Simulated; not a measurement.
Theory: DFT PBE+D3(BJ), scalar-relativistic, plane waves, PAW. Settings: cutoff 420 eV, Γ-centred meshes spaced at most about 0.3 Å⁻¹, and about 0.25 Å⁻¹ or finer for metals (2π included), Gaussian smearing. No spin polarisation.

These are static total energies at zero pressure.

**Question.** Order these relaxed structures of HCl4 by energy, lowest first, with the energy over the lowest of them.
1.

```cif
data_structure
_symmetry_space_group_name_H-M 'I4/mmm'
_symmetry_Int_Tables_number 139
_cell_length_a 5.1423
_cell_length_b 5.1423
_cell_length_c 7.8079
_cell_angle_alpha 90.000
_cell_angle_beta 90.000
_cell_angle_gamma 90.000
_cell_volume 206.47
loop_
_atom_site_label
_atom_site_type_symbol
_atom_site_symmetry_multiplicity
_atom_site_Wyckoff_symbol
_atom_site_fract_x
_atom_site_fract_y
_atom_site_fract_z
_atom_site_occupancy
H1 H 2 a 0.00000 0.00000 0.00000 1
Cl1 Cl 4 c 0.00000 0.50000 0.00000 1
Cl2 Cl 4 e 0.00000 0.00000 0.19330 1
```

2.

```cif
data_structure
_symmetry_space_group_name_H-M 'Pm-3m'
_symmetry_Int_Tables_number 221
_cell_length_a 4.3749
_cell_length_b 4.3749
_cell_length_c 4.3749
_cell_angle_alpha 90.000
_cell_angle_beta 90.000
_cell_angle_gamma 90.000
_cell_volume 83.73
loop_
_atom_site_label
_atom_site_type_symbol
_atom_site_symmetry_multiplicity
_atom_site_Wyckoff_symbol
_atom_site_fract_x
_atom_site_fract_y
_atom_site_fract_z
_atom_site_occupancy
H1 H 1 b 0.50000 0.50000 0.50000 1
Cl1 Cl 3 c 0.00000 0.50000 0.50000 1
Cl2 Cl 1 a 0.00000 0.00000 0.00000 1
```

**Answer.** 1 (0 meV/atom), 2 (354 meV/atom). Forms: cell 1 I4/mmm; cell 2 Pm-3m. Counting Cl atoms around H (those within 1.25 times the shortest such distance or 1.15 times the sum of covalent radii, 1.27 where that leaves under three; the shortest distance is added where it exceeds 1.18 times the sum of covalent radii): cell 1 has H 2; cell 2 has H 6 from 2.2 Å. Both come from invented guesses. Even the lowest of the cells shown lies +0.24 eV/atom against the elements.

In I4/mmm, Pm-3m an odd number of electrons in the primitive cell allows no gap without spin; a larger cell or a magnetic state could open one. H stands nearly free of neighbours here, and without spin polarisation the energy of such atoms comes out too high. With hydrogen, zero-point motion can shift such differences by 10 meV/atom or more. A magnetic state wasn't ruled out in cells without spin, among them I4/mmm, Pm-3m. Cells relaxed within their symmetry can be saddle points. Some candidate types were left out of the draw beforehand, so a known form may be missing.
